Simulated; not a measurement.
In LaN (rock salt type) the La atom of the primitive cell, with all its periodic images, is moved by 0.02 Å along x.

```yaml
crystal:
  lattice:
    - [0.00000, 2.66000, 2.66000]
    - [2.66000, 0.00000, 2.66000]
    - [2.66000, 2.66000, 0.00000]
  atoms:
    - { symbol: La, position: [0.99624, 0.00376, 0.00376] }
    - { symbol: N, position: [0.50000, 0.50000, 0.50000] }
```
Lattice in Å, positions in fractions of it.

These are results of PBE, plane waves, all-electron PAW datasets generated for the crystal, point nucleus, not measurements.

Cutoff 260 eV; k-mesh 8×8×8 Γ-centred; Fermi–Dirac smearing of 0.1 eV; no spin polarisation; no spin–orbit coupling.

**Question.** What force results, and what does it mean for the zone-centre vibration?

**Answer.** The force on it along the displacement is 0.0354 eV/Å, a force constant of -1.77 eV/Å². It is negative: the displacement lowers the energy, so on this mesh the mode is unstable.

```tsv
atom	Fx (eV/Å)	Fy (eV/Å)	Fz (eV/Å)
La1	0.0354	0.0000	0.0000
N2	-0.0354	0.0000	0.0000
```

Where the force pushes the moved atom further off its site, the soft mode may be real or faked by the k-mesh. The k-mesh is modest, so these values aren't fully converged in k.
